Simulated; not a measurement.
## What hybrid functionals make of BaThO$_{3}$

```xyz
5
Lattice="4.4800 0.0000 0.0000 0.0000 4.4800 0.0000 0.0000 0.0000 4.4800" Properties=species:S:1:pos:R:3 pbc="T T T"
Ba    0.0000    0.0000    0.0000
Th    2.2400    2.2400    2.2400
O     0.0000    2.2400    2.2400
O     2.2400    2.2400    0.0000
O     2.2400    0.0000    2.2400
```

All runs: unnamed code, plane waves and PAW, scalar-relativistic (no spin–orbit coupling), 4×4×4 k-mesh, Gaussian smearing of 0.05 eV, no spin polarisation. Semilocal reference PBE: gap 2.99 eV, pressure 9.7 GPa. The hybrids carry no U.

Q: What gap and pressure does HSE06-type hybrid with a screening parameter of 0.3 Å⁻¹ give at this geometry?

A: Gap 4.14 eV, pressure 7.7 GPa.

Q: And the other functionals?

A: 
```
                                                    functional      gap  pressure (GPa)  cutoff (eV)  core-seconds
       HSE06-type hybrid with a screening parameter of 0.3 Å⁻¹  4.14 eV             7.7          420            69
      HSE06-type hybrid with an exact-exchange fraction of 0.3  4.68 eV             7.2          420            69
       PBE0-type hybrid with an exact-exchange fraction of 0.2  4.69 eV             8.1          420            68
PBE0-type hybrid with an exact-exchange fraction taken as 1/ε∞  4.95 eV             7.8          420           100
                                                       r2SCAN0  5.38 eV             7.3          500            99
```

In the PBE0 form the gap grows almost linearly with the exact-exchange fraction, by 0.85 eV for each tenth. The dielectric-dependent PBE0 form takes the fraction 0.230 = 1/ε∞, that is ε∞ = 4.3. On shared hosts the hybrid runs at the reference's cutoff took roughly 21 to 31 times the core time of the semilocal one on the same mesh, with some more bands.

Caveats: at least one run has a pressure over 8 GPa or diagonal stresses over 5 GPa apart; core times come from shared hosts and scatter; gaps are read on a coarse mesh; stress loosely converged; the cell was built from a structure type's sites at the measured volume.

Hardware used for the timed runs behind this: 8 threads of Arm Neoverse V1. The machines were shared, and the program was a development build.
